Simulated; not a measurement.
AgAu: convergence with ecutfock ratio

The system is AgAu.

```
Ag Au
1.0
     3.05738    0.00000    0.00000
     0.00000    3.05738    0.00000
     0.00000    0.00000    4.29529
Ag Au
1 1
Direct
  0.00000 0.00000 0.00000
  0.50000 0.50000 0.50000
```

The cell was built by a generator and needn't be a form met in nature.

* Program: an electronic-structure code
* Task: convergence study
* Functional: PBE0
* Potentials or basis: built-in PAW
* Cutoff: 420 eV
* Density cutoff: 1680 eV
* k mesh: 5 × 5 × 3
* Occupations: fermi-dirac, width 0.1 eV
* Spin: no spin polarisation

These are the settings of the first run; the series varies ecutfock ratio, with any setting tied to it.

Hardware: 2 threads of Arm Neoverse V1, on a shared host.

Task: The values tried are 1, 2, 3, 4, loosest first. From which on does the energy stay within 1 meV/atom of the tightest run that finished?

Result: From 2 on.

| ecutfock ratio | energy less the tightest run, at zero smearing (meV/atom) | SCF cycles | CPU time (s) | peak memory (GiB) |
| --- | --- | --- | --- | --- |
| 1 | 115.77 | 16 | 17 | 0.63 |
| 2 | 0.17 | 16 | 21 | 0.71 |
| 3 | 0.00 | 16 | 23 | 0.77 |
| 4 | 0.00 | 16 | 23 | 0.81 |

The tightest run that finished is the yardstick and may itself not be fully converged.

Caveat, for the tightest run too: the k mesh is coarse (spacing up to 0.49 Å⁻¹), so the values aren't converged, least of all with exact exchange. The run has no spin-orbit coupling, so splittings on Au are missing.
